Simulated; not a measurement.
# H-SiSi-Cl chair bilayer (AA) in a perpendicular field, part 3 of 4

What dipole does a perpendicular field induce in the H-SiSi-Cl chair bilayer (AA), and does the gap follow? A positive field points along +c.

Plane-wave DFT, r2SCAN-D4, built-in PAW.

So far, gap along the path (eV): step 3 (single point, field 0) 0.903; step 4 (field 0.1 V/Å) 1.11; step 5 (field -0.1 V/Å) 0.702; step 6 (field 0.5 V/Å) 1.92; step 7 (field -0.3 V/Å) 0.336.

**9. Relaxing in the field, field 0.1 V/Å**

This step: plane-wave DFT, r2SCAN-D4, built-in PAW.

Now the atoms may follow the field. A weak field makes forces of meV/Å to tens of meV/Å, so the force tolerance is set well below the usual one.

input.yaml reads:

```yaml
crystal:
  lattice:
    - [3.871042626, 0.0, 0.0]
    - [-1.935521313, 3.3524212532, 0.0]
    - [0.0, 0.0, 28.7946344142]
  atoms:
    - { symbol: Cl, position: [0.6666666667, 0.3333333333, 0.3125582312] }
    - { symbol: Si, position: [0.6666666667, 0.3333333333, 0.3841299888] }
    - { symbol: Si, position: [0.3333333333, 0.6666666667, 0.4094667993] }
    - { symbol: H, position: [0.3333333333, 0.6666666667, 0.4613227114] }
    - { symbol: Cl, position: [0.6666666667, 0.3333333333, 0.5385943388] }
    - { symbol: Si, position: [0.6666666667, 0.3333333333, 0.6101731762] }
    - { symbol: Si, position: [0.3333333333, 0.6666666667, 0.6355241887] }
    - { symbol: H, position: [0.3333333333, 0.6666666667, 0.6874417688] }
kpoints:
  mp_grid: { grid: [12, 12, 1] }
hamiltonian:
  xc: r2scan
  dispersion: d4
scf:
  occupations: { method: fermi_dirac, width: 0.05 }
  convergence: { dr2_threshold: 1.0e-10 }
efield:
  axis: 3
  dipole_correction: true
  ramp_position: 0.9309
  ramp_width: 0.1136
  amplitude: 0.1
relax:
  f_tol: 0.001
  max_steps: 60
output:
  write_potential: true
  write_density: true
  volumetric_format: npy
```

Run with:

```bash
> dft run input.yaml --threads 4 --pin off --max-ram 6144MiB --backend cpu --events-out ev --progress --plain --runs-dir out
```

Numbers of over 12 decimals in the logs are rounded to 6 here.

Output:

```text
[...]
Crystal: 8 atoms, lattice volume = 373.678 Å³
Basis set: ecut = 500 eV, 9435 PW (Γ), exchange–correlation on 120×120×864 points (64 copies of the dense FFT grid, shifted against one another)
Bands: 24, of which v1, the nominal top of the filled ones, is band 16 counted from 1 (15 counted from 0)
Symmetry: 6 space group operations
[...]
k-points: 19 of 144 (time reversal used)
[...]
SCF iter   1: F=—  HF=-4758.635888 eV  |F-HF|=—  |Δ(HF+E_count)|=         —  Δρ=3.02e-3  dr2=7.73e-2  dr2_τ=5.98e-2  ethr=1.77e-3  p=0.158 e·Å  D=7.67e-2 V/Å  ΔV_dip=-2.21 eV  dr2_dipole=2.11e-2  V_vac-E_F(+/−)=4.54/4.26 eV  ⟨swp⟩=9.8  Hψ=3380  notcnv=0  defer=3
[...]
SCF iter  13: F=-4758.629077 eV  HF=-4758.629077 eV  |F-HF|=1.24e-10  |Δ(HF+E_count)|=  1.00e-10  Δρ=6.68e-8  dr2=1.46e-11  dr2_τ=2.99e-13  ethr=1.00e-12  p=0.236 e·Å  D=1.14e-1 V/Å  ΔV_dip=-3.29 eV  dr2_dipole=8.43e-14  V_vac-E_F(+/−)=4.12/4.92 eV  ⟨swp⟩=6.1  Hψ=2402  notcnv=0
SCF 1 converged in 13 iterations: F = -4758.629077 eV  dr2 = 1.46e-11
[...]
relax step   1: F+E_penalty+E_count = -4758.62907681 eV  Δ(F+E_penalty+E_count) = +0.000e0 eV  max|allowed force component| = 4.021e-2 eV/Å  Δτ_max = 0.0000 Å  (13 SCF iters, accepted)
[...]
SCF iter  10: F=-4758.629166 eV  HF=-4758.629166 eV  |F-HF|=1.09e-11  |Δ(HF+E_count)|=  1.20e-10  Δρ=7.47e-8  dr2=8.91e-12  dr2_τ=7.91e-13  ethr=1.00e-12  p=0.237 e·Å  D=1.15e-1 V/Å  ΔV_dip=-3.31 eV  dr2_dipole=8.75e-15  V_vac-E_F(+/−)=4.11/4.93 eV  ⟨swp⟩=7.3  Hψ=2266  notcnv=0
SCF 2 converged in 10 iterations: F = -4758.629166 eV  dr2 = 8.91e-12
relax step   2: F+E_penalty+E_count = -4758.62916573 eV  Δ(F+E_penalty+E_count) = -8.893e-5 eV  max|allowed force component| = 3.859e-3 eV/Å  Δτ_max = 0.0040 Å  (10 SCF iters, accepted)
SCF iter   1: F=—  HF=-4758.629273 eV  |F-HF|=—  |Δ(HF+E_count)|=         —  Δρ=4.78e-5  dr2=5.90e-6  dr2_τ=9.25e-6  ethr=2.75e-7  p=0.237 e·Å  D=1.15e-1 V/Å  ΔV_dip=-3.31 eV  dr2_dipole=5.32e-9  V_vac-E_F(+/−)=4.11/4.93 eV  ⟨swp⟩=2.0  Hψ=1065  notcnv=0  defer=42
[...]
SCF iter   8: F=-4758.629168 eV  HF=-4758.629168 eV  |F-HF|=4.55e-12  |Δ(HF+E_count)|=  1.00e-10  Δρ=8.20e-8  dr2=2.49e-11  dr2_τ=5.87e-13  ethr=1.00e-12  p=0.238 e·Å  D=1.15e-1 V/Å  ΔV_dip=-3.31 eV  dr2_dipole=3.13e-12  V_vac-E_F(+/−)=4.11/4.93 eV  ⟨swp⟩=6.2  Hψ=2363  notcnv=0
SCF 3 converged in 8 iterations: F = -4758.629168 eV  dr2 = 2.49e-11
relax step   3: F+E_penalty+E_count = -4758.62916770 eV  Δ(F+E_penalty+E_count) = -1.966e-6 eV  max|allowed force component| = 2.166e-3 eV/Å  Δτ_max = 0.0010 Å  (8 SCF iters, accepted)
SCF iter   1: F=—  HF=-4758.629269 eV  |F-HF|=—  |Δ(HF+E_count)|=         —  Δρ=1.58e-5  dr2=6.45e-7  dr2_τ=1.04e-6  ethr=2.04e-8  p=0.238 e·Å  D=1.15e-1 V/Å  ΔV_dip=-3.31 eV  dr2_dipole=8.28e-10  V_vac-E_F(+/−)=4.11/4.93 eV  ⟨swp⟩=2.1  Hψ=1072  notcnv=0  defer=42
[...]
SCF iter   6: F=-4758.629168 eV  HF=-4758.629168 eV  |F-HF|=2.73e-12  |Δ(HF+E_count)|=  1.77e-10  Δρ=1.68e-7  dr2=9.88e-11  dr2_τ=2.88e-12  ethr=1.00e-12  p=0.238 e·Å  D=1.15e-1 V/Å  ΔV_dip=-3.31 eV  dr2_dipole=1.40e-11  V_vac-E_F(+/−)=4.11/4.93 eV  ⟨swp⟩=7.6  Hψ=2360  notcnv=0
SCF 4 converged in 6 iterations: F = -4758.629168 eV  dr2 = 9.88e-11
relax step   4: F+E_penalty+E_count = -4758.62916827 eV  Δ(F+E_penalty+E_count) = -5.701e-7 eV  max|allowed force component| = 2.416e-4 eV/Å  Δτ_max = 0.0003 Å  (6 SCF iters, accepted)
[...]
the band table was solved once a step of the walk had ended and its energy, with any forces and stress, was formed, with the checks that follow a solve (3511 applications of the Hamiltonian). They found nothing against the state; the energy, forces and stress were not computed again (output.eigenvalues in the input reference)
[...]
SCF iter   3: F=-4758.629168 eV  HF=-4758.629168 eV  |F-HF|=5.46e-12  |Δ(HF+E_count)|=  2.73e-11  Δρ=7.42e-8  dr2=1.46e-11  dr2_τ=3.26e-13  ethr=1.00e-12  p=0.238 e·Å  D=1.15e-1 V/Å  ΔV_dip=-3.31 eV  dr2_dipole=1.81e-12  V_vac-E_F(+/−)=4.11/4.93 eV  ⟨swp⟩=6.2  Hψ=2257  notcnv=0
SCF 5 converged in 3 iterations: F = -4758.629168 eV  dr2 = 1.46e-11
[...]
SCF converged after 3 iterations
Free energy (F): -4758.629168 eV
[...]
Internal energy: -4758.629167 eV  (E = F + TS)
E sigma→0 (E₀):  -4758.629168 eV
Entropy (-TS):   -0.000001 eV (-0.000 meV/atom)
Fermi energy:    -0.940423 eV
Dipole field:    D = 0.115017 V/Å  (p = 0.237520 e·Å, saw-weighted, corrected)
Work function:   not extracted (applied field tilts the vacuum); planar V_es + V_field profile in the machine report
[...]
--- Forces (eV/Å), atoms counted from 1 ---
  atom   1  Cl     0.00000000     0.00000000     0.00004515
  atom   2  Si     0.00000000    -0.00000000    -0.00008015
  atom   3  Si     0.00000000     0.00000000     0.00023309
  atom   4  H      0.00000000     0.00000000    -0.00018494
  atom   5  Cl    -0.00000000     0.00000000     0.00005305
  atom   6  Si     0.00000000    -0.00000000    -0.00009489
  atom   7  Si     0.00000000     0.00000000     0.00024471
  atom   8  H      0.00000000     0.00000000    -0.00019120
  max |Σ_I F_I| component: 2.48e-5 eV/Å
--- Band table (eV; the first three rows and the last of 19) ---
  k-point 0: bands = [... 12 lower, -2.5125, -2.5125, -1.4630, -1.4630, -0.3511, 0.6754, 1.4796, 1.4796, ... 4 higher]
  k-point 1: bands = [... 12 lower, -3.0585, -2.6492, -2.0099, -1.5994, 0.0115, 1.0410, 1.4222, 1.7811, ... 4 higher]
  k-point 2: bands = [... 12 lower, -3.9507, -2.9536, -2.9030, -1.9029, 0.2441, 1.2714, 1.4137, 2.4895, ... 4 higher]
  k-point 18: bands = [... 12 lower, -5.0507, -4.8864, -3.9844, -3.8188, 1.3570, 2.1873, 2.5510, 3.1190, ... 4 higher]
--- Relaxed structure (4 steps of the walk, 4 accepted, 0 SCFs on fresh bases) ---
  F+E_penalty+E_count = -4758.62916827 eV   max|allowed force component| = 2.416e-4 eV/Å
  atoms:
    - { symbol: Cl, position: [0.666667, 0.333333, 0.312599] }
    - { symbol: Si, position: [0.666667, 0.333333, 0.384244] }
    - { symbol: Si, position: [0.333333, 0.666667, 0.409560] }
    - { symbol: H, position: [0.333333, 0.666667, 0.461394] }
    - { symbol: Cl, position: [0.666667, 0.333333, 0.538476] }
    - { symbol: Si, position: [0.666667, 0.333333, 0.610127] }
    - { symbol: Si, position: [0.333333, 0.666667, 0.635459] }
    - { symbol: H, position: [0.333333, 0.666667, 0.687352] }
```

It took 58 s on 4 threads of Arm Neoverse V1, shared host; peak memory 1.4 GiB.

No atom moved by 0.005 Å in the relaxation.

Numbers from this step:

| Property | Result |
| --- | --- |
| dipole along the normal | 0.2375 e·Å |

The relaxation took 4 steps and lowered the energy by 9.1e-5 eV; the largest force on the free atoms ends at 2.4e-4 eV/Å.

The dipole is 0.238 e·Å, 0.0670 e·Å from its value without field, and the gap on the mesh 1.094 eV.

**10. Field on, atoms free, field -0.1 V/Å**

The opposite sign, again from the field-free geometry; the difference of the two cancels what relaxes without a field.

Edit input.yaml of step 9 so:

```diff
@@ -27,3 +27,3 @@
   ramp_width: 0.1136
-  amplitude: 0.1
+  amplitude: -0.1
 relax:
```

Output:

```text
[...]
Crystal: 8 atoms, lattice volume = 373.678 Å³
Basis set: ecut = 500 eV, 9435 PW (Γ), exchange–correlation on 120×120×864 points (64 copies of the dense FFT grid, shifted against one another)
Bands: 24, of which v1, the nominal top of the filled ones, is band 16 counted from 1 (15 counted from 0)
Symmetry: 6 space group operations
[...]
atoms:
    - { symbol: Cl, position: [0.666667, 0.333333, 0.312485] }
    - { symbol: Si, position: [0.666667, 0.333333, 0.383987] }
    - { symbol: Si, position: [0.333333, 0.666667, 0.409345] }
    - { symbol: H, position: [0.333333, 0.666667, 0.461222] }
    - { symbol: Cl, position: [0.666667, 0.333333, 0.538740] }
    - { symbol: Si, position: [0.666667, 0.333333, 0.610251] }
    - { symbol: Si, position: [0.333333, 0.666667, 0.635620] }
    - { symbol: H, position: [0.333333, 0.666667, 0.687561] }
[key lines of the parts left out:]
SCF converged after 3 iterations
Free energy (F): -4758.595073 eV
Fermi energy:    -0.954672 eV
Dipole field:    D = 0.050050 V/Å  (p = 0.103356 e·Å, saw-weighted, corrected)
```

Elapsed: 58 s, on 4 threads; peak memory 1.4 GiB.

Hardly anything moved in the relaxation; the energy changed by under 0.2 meV an atom.

This step gave:

```yaml
dipole_along_the_normal: 0.1034 e·Å
```

The relaxation took 4 steps and lowered the energy by 8.6e-5 eV; the largest force on the free atoms ends at 2.5e-4 eV/Å.

The dipole is 0.103 e·Å, -0.0671 e·Å from its value without field, and the gap on the mesh 0.713 eV.

**11. Response, atoms relaxed**

This step: plane-wave DFT, r2SCAN-D4, built-in PAW; response to a field along the normal, atoms relaxed.

The same analysis on the two relaxed runs holds the ionic part too; their mesh is coarser, so small differences from the held value can come from that.

Numbers from this step:

```yaml
equivalent_conductor_thickness_p_eps_0ae: 9.354 Å
distance_between_the_outer_atoms: 10.80 Å
```

Table of dipole of the cell by applied field:

| applied field (V/Å) | dipole of the cell (e·Å) |
| --- | --- |
| -0.1000 | 0.103 |
| 0.1000 | 0.238 |

The local field over applied field oscillates, so the rows of the table below give means over windows of 0.5 Å about each position, cut where the curve ends. Its maxima inside the range that stand out by 2 % of the span (Å: value): 13.33: 0.574, 14.80: 0.638, 16.13: 0.273. Its minima: 11.20: -0.102, 14.00: 0.478, 15.73: 0.189, 17.20: 0.0436.

Local field over the applied field, running mean. From the potentials at -0.1 and 0.1 V/Å; running mean over 2.5 Å. The local field over applied field by z; means over each step:

z (Å), local field over applied field and a bar from the least value:
```
      4.0       1.00 ##############################
      4.5       1.00 ##############################
      5.0       1.00 ##############################
      5.5       1.00 ##############################
      6.0       0.99 ##############################
      6.5       0.98 #############################
      7.0       0.96 #############################
      7.5       0.82 #########################
      8.0       0.58 ###################
      8.5       0.44 ##############
      9.0       0.43 ##############
      9.5       0.33 ############
     10.0       0.14 ######
     10.5       0.01 ###
     11.0      -0.06 #
     11.5      -0.09 
     12.0      -0.03 ##
     12.5       0.19 ########
     13.0       0.49 ################
     13.5       0.55 ##################
     14.0       0.48 ################
     14.5       0.57 ##################
     15.0       0.52 #################
     15.5       0.26 ##########
     16.0       0.24 #########
     16.5       0.20 ########
     17.0       0.08 #####
     17.5       0.14 ######
     18.0       0.25 #########
     18.5       0.27 ##########
     19.0       0.35 ############
     19.5       0.38 #############
     20.0       0.46 ###############
     20.5       0.67 #####################
     21.0       0.84 ##########################
     21.5       0.90 ###########################
     22.0       0.97 #############################
     22.5       0.99 ##############################
     23.0       1.00 ##############################
     23.5       1.00 ##############################
     24.0       1.00 ##############################
     24.5       1.00 ##############################
```

Electrons, planar mean, per unit field. The induced electron density by z:

| z (Å) | induced electron density (e/Å³ per V/Å) |
| --- | --- |
| 5.0 | 1.2e-6 |
| 5.5 | 5.3e-6 |
| 6.0 | 2.2e-5 |
| 6.5 | 9.0e-5 |
| 7.0 | 3.1e-4 |
| 7.5 | 6.9e-4 |
| 8.0 | -6.3e-4 |
| 8.5 | -0.00411 |
| 9.0 | 8.1e-4 |
| 9.5 | 0.00409 |
| 10.0 | -0.00149 |
| 10.5 | -0.00372 |
| 11.0 | -0.00560 |
| 11.5 | 0.00183 |
| 12.0 | 0.00540 |
| 12.5 | 0.00278 |
| 13.0 | 1.2e-6 |
| 13.5 | 0.00214 |
| 14.0 | 0.00231 |
| 14.5 | 0.0115 |
| 15.0 | 0.0207 |
| 15.5 | 3.2e-4 |
| 16.0 | -0.0141 |
| 16.5 | -0.00944 |
| 17.0 | 0.00160 |
| 17.5 | 0.00880 |
| 18.0 | -0.00186 |
| 18.5 | -0.00753 |
| 19.0 | -0.00143 |
| 19.5 | -5.3e-4 |
| 20.0 | -0.00821 |
| 20.5 | -0.00375 |
| 21.0 | -0.00123 |
| 21.5 | -3.6e-4 |
| 22.0 | -9.5e-5 |
| 22.5 | -2.5e-5 |
| 23.0 | -6.7e-6 |
| 23.5 | -1.8e-6 |

The induced dipole is that of a conductor 9.35 Å thick.

(Part 3 of 4 ends here.)

[Logs are printed without paths, hosts, clocks, repeated set-up lines and the standing remarks that a program may print on its own settings, such as how far it seeks lower states.]

[Hosts, paths, dates, database ids (printed as entryN), source tags and the programs' standing remarks are cut or masked in the printed files.]

[Maps of the electrostatic potential energy from the program leave out the sawtooth potential of an applied field or a dipole correction, so their vacuum need not be flat; planar profiles and work functions include it.]
